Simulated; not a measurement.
All numbers below come from DFT PBE, scalar-relativistic, plane waves, PAW. All cells share a 420 eV cutoff and Γ-centred k meshes spaced at most about 0.3 Å⁻¹ (about 0.25 or finer for metals, 2π included). No spin polarisation.

Temperature and zero-point effects are left out.

Compare these two cells of VMo2S6, each relaxed at this level.

A.

```yaml
crystal:
  lattice:
    - [5.53226, 0.00000, 0.00000]
    - [-2.76613, 4.79108, 0.00000]
    - [0.00000, 0.00000, 7.30132]
  atoms:
    - { symbol: V, position: [0.00000, 0.00000, 0.00000] }
    - { symbol: Mo, position: [0.66667, 0.33333, 0.00000] }
    - { symbol: Mo, position: [0.33333, 0.66667, 0.00000] }
    - { symbol: S, position: [0.00000, 0.32653, 0.20861] }
    - { symbol: S, position: [0.67347, 0.67347, 0.20861] }
    - { symbol: S, position: [0.32653, 0.00000, 0.20861] }
    - { symbol: S, position: [0.00000, 0.32653, 0.79139] }
    - { symbol: S, position: [0.67347, 0.67347, 0.79139] }
    - { symbol: S, position: [0.32653, 0.00000, 0.79139] }
```

B.

```yaml
crystal:
  lattice:
    - [5.51188, 0.00000, 0.00000]
    - [-2.75594, 4.77343, 0.00000]
    - [0.00000, 0.00000, 6.93137]
  atoms:
    - { symbol: V, position: [0.00000, 0.00000, 0.00000] }
    - { symbol: Mo, position: [0.33333, 0.66667, 0.00000] }
    - { symbol: Mo, position: [0.66667, 0.33333, 0.00000] }
    - { symbol: S, position: [0.67600, 0.00000, 0.77678] }
    - { symbol: S, position: [0.32400, 0.32400, 0.77678] }
    - { symbol: S, position: [0.00000, 0.67600, 0.77678] }
    - { symbol: S, position: [0.32400, 0.00000, 0.22322] }
    - { symbol: S, position: [0.00000, 0.32400, 0.22322] }
    - { symbol: S, position: [0.67600, 0.67600, 0.22322] }
```

Task: Which is lower in energy, and by how much?

Result: A is lower, by 156 meV/atom. A has space group P-62m (No. 189), 21.5 Å³/atom and no gap on its mesh; B has space group P-31m (No. 162), 20.3 Å³/atom and no gap. In A, V has 6 S at 2.36 Å and 6 Mo at 3.19 Å; Mo has 6 S at 2.41 Å, 3 Mo at 3.19 Å and 3 V at 3.19 Å; S is surrounded by 1 V at 2.36 Å and 2 Mo at 2.41 Å. In B, V is surrounded by 6 S at 2.36 Å and 6 Mo at 3.18 Å; Mo has 6 S at 2.42 Å, 3 Mo at 3.18 Å and 3 V at 3.18 Å; around S lie 1 V at 2.36 Å and 2 Mo at 2.42 Å. Both come from invented guesses.

Weakly bound directions are ill-defined at this level, which has no dispersion term (P-62m, P-31m), and this can change margins and order among such cells. In P-62m, P-31m an odd number of electrons in the primitive cell allows no gap without spin; a larger cell or a magnetic state could open one. No Hubbard U is applied to the 3d shell of V. Cells relaxed within their symmetry can be saddle points.
